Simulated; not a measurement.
System: LuN (rock salt type), 2 atoms in the cell.

```xyz
2
Lattice="0.0000 2.3800 2.3800 2.3800 0.0000 2.3800 2.3800 2.3800 0.0000" Properties=species:S:1:pos:R:3 pbc="T T T"
Lu    0.0000    0.0000    0.0000
N     2.3800    2.3800    2.3800
```

These are results of an electronic-structure code, r²SCAN, plane waves, all-electron PAW datasets generated for the crystal, point nucleus, not measurements.

Cutoff 400 eV; k-mesh 6×6×6 Γ-centred; Fermi–Dirac smearing of 0.02 eV; no spin polarisation; no spin–orbit coupling.

Task: How large is the gap on this mesh, is it direct, and where do the band edges lie (fractions of the reciprocal vectors of this cell)?

Result: 0.25 eV, indirect from (0.000, 0.000, 0.000) to (0.000, -0.500, -0.500); the smallest direct gap is 0.94 eV.

Task: List the levels near the gap at (0.000, 0.000, 0.000), (0.000, 0.000, 0.333), (0.000, 0.167, -0.500), (0.000, 0.333, -0.500), (0.000, 0.333, -0.333), (0.000, -0.500, -0.500), in eV from the top of the valence band (v1 is the highest filled band, c1 the lowest empty one).

Result: 
```json
{"k": "(0.000, 0.000, 0.000)", "v4": "-3.28", "v3": "0.00", "v2": "0.00", "v1": "0.00", "c1": "3.55", "c2": "3.55"}
{"k": "(0.000, 0.000, 0.333)", "v4": "-3.27", "v3": "-3.06", "v2": "-2.21", "v1": "-2.21", "c1": "4.79", "c2": "6.08"}
{"k": "(0.000, 0.167, -0.500)", "v4": "-3.30", "v3": "-3.30", "v2": "-2.64", "v1": "-2.29", "c1": "4.43", "c2": "6.87"}
{"k": "(0.000, 0.333, -0.500)", "v4": "-3.32", "v3": "-2.94", "v2": "-1.91", "v1": "-1.27", "c1": "1.80", "c2": "7.83"}
{"k": "(0.000, 0.333, -0.333)", "v4": "-3.30", "v3": "-3.15", "v2": "-2.43", "v1": "-2.12", "c1": "4.11", "c2": "6.41"}
{"k": "(0.000, -0.500, -0.500)", "v4": "-3.32", "v3": "-2.52", "v2": "-0.70", "v1": "-0.70", "c1": "0.25", "c2": "7.84"}
```

A gap read on the mesh is an upper bound of this method's gap, since the mesh can miss a band edge. Spin–orbit coupling is left out; with heavy elements it can shift the gap and split levels by tenths of an eV. Semilocal functionals give gaps that mostly lie well below measured ones.
